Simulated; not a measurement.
All numbers below come from DFT PBE, scalar-relativistic, plane waves, PAW, and for the lanthanide a 4f-in-core norm-conserving potential. Settings: cutoff 690 eV, Γ-centred meshes spaced at most about 0.3 Å⁻¹, and about 0.25 Å⁻¹ or finer for metals (2π included), Gaussian smearing. No spin polarisation.

All energies are static (0 K, no zero-point motion).

Problem. Order these relaxed structures of SmS by energy, lowest first, with the energy over the lowest of them.
A.

```
CELL_PARAMETERS angstrom
3.46962 0.00000 0.00000
0.00000 3.46962 0.00000
0.00000 0.00000 3.46962
ATOMIC_POSITIONS crystal
Sm 0.50000 0.50000 0.50000
S 0.00000 0.00000 0.00000
```

B.

```
CELL_PARAMETERS angstrom
0.00000 3.12955 3.12955
3.12955 0.00000 3.12955
3.12955 3.12955 0.00000
ATOMIC_POSITIONS crystal
Sm 0.75000 0.75000 0.75000
S 0.00000 0.00000 0.00000
```

C.

```
CELL_PARAMETERS angstrom
0.00000 2.82863 2.82863
2.82863 0.00000 2.82863
2.82863 2.82863 0.00000
ATOMIC_POSITIONS crystal
Sm 0.50000 0.50000 0.50000
S 0.00000 0.00000 0.00000
```

D.

```
CELL_PARAMETERS angstrom
3.87137 0.00000 0.00000
-1.93568 3.35270 0.00000
0.00000 0.00000 7.16178
ATOMIC_POSITIONS crystal
Sm 0.00000 0.00000 0.00000
Sm 0.00000 0.00000 0.50000
S 0.33333 0.66667 0.25000
S 0.66667 0.33333 0.75000
```

Solution. C (0 meV/atom), D (129 meV/atom), A (320 meV/atom), B (453 meV/atom). Forms: C rock salt type, Fm-3m; D nickel arsenide type, P6_3/mmc; A caesium chloride type, Pm-3m; B zinc blende type, F-43m. Counting S atoms around Sm (those within 1.25 times the shortest such distance or 1.15 times the sum of covalent radii, 1.27 where that leaves under three): C has Sm 6; D has Sm 6; A has Sm 8; B has Sm 4. Origin: A, B and D, invented; C, invented, matching a COD cell. Shaken at random and relaxed again, C came back.

In Fm-3m, Pm-3m, F-43m an odd number of valence electrons (the lanthanide is held trivalent, its 4f shell in the core) allows no gap without spin; another valence of the lanthanide, a larger cell or a magnetic state could open one. Cells without such a test can be saddle points. Some types were kept out of the candidates beforehand, so the set may lack a known form.

The lanthanide is trivalent by construction, without f bands, f moments or other valences.
